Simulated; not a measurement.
# Eu (sc type): a relaxation

Wanted: a converged relaxation for Eu (sc type), and a check of what comes out.

Computed with an electronic-structure code (DFT, PBE, PAW with the program's default frozen-core files, scalar-relativistic, unless a step's input says otherwise).

2 further runs of the same task are left out: 2 that didn't finish. Runs told in other sessions of the task aren't counted.

## (1) The system as given

Symmetry: Pm-3m, No. 221, cubic system. Conventional cell: a = 3.573 Å, b = 3.573 Å, c = 3.573 Å, α = 90.00°, β = 90.00°, γ = 90.00°. Eu (site symmetry m-3m) has 6 Eu at 3.57 Å in its first shell of neighbours.

As a file:

```cif
data_structure
_symmetry_space_group_name_H-M 'P 1'
_symmetry_Int_Tables_number 1
_cell_length_a 3.5732
_cell_length_b 3.5732
_cell_length_c 3.5732
_cell_angle_alpha 90.000
_cell_angle_beta 90.000
_cell_angle_gamma 90.000
_cell_volume 45.62
loop_
_atom_site_label
_atom_site_type_symbol
_atom_site_fract_x
_atom_site_fract_y
_atom_site_fract_z
_atom_site_occupancy
Eu1 Eu 0.00000 0.00000 0.00000 1
```

## (2) The run

Contents of input.yaml:

```yaml
crystal:
  lattice:
    - [3.5731897204, 0.0, 0.0]
    - [0.0, 3.5731897204, 0.0]
    - [0.0, 0.0, 3.5731897204]
  atoms:
    - { symbol: Eu, position: [0.0, 0.0, 0.0], spin: 7.0 }
magnetization:
  spin_polarized: true
  initial_magnetization: 7
kpoints:
  mp_grid: { grid: [11, 11, 11] }
scf:
  occupations: { method: fermi_dirac, width: 0.1 }
  max_iter: 80
hamiltonian:
  xc: pbe
  pseudopotentials: { kind: paw }
output:
  forces: true
  stress: true
relax:
  f_tol: 0.005
  max_steps: 40
  cell: {}
```

Started as:

```bash
> dft run input.yaml --threads 1 --pin off --max-ram 3072MiB --backend cpu --events-out ev --progress --plain --runs-dir out
```

Q: Will this input give a usable result? If not, why, and what should change?

The run converged and reported no error. That alone doesn't make the input a sound one.

In the input, magnetization.initial_magnetization is 7. A typed moment is only a start; here the run ends at the energy of the run without it (within 1 meV an atom), so the result stands.

No remedy is needed.

Run times: of two timed runs behind this, the shorter took 20 s of wall time and the longer 21 s, on one thread of Arm Neoverse V2. The hosts were shared, and the program was a development build.
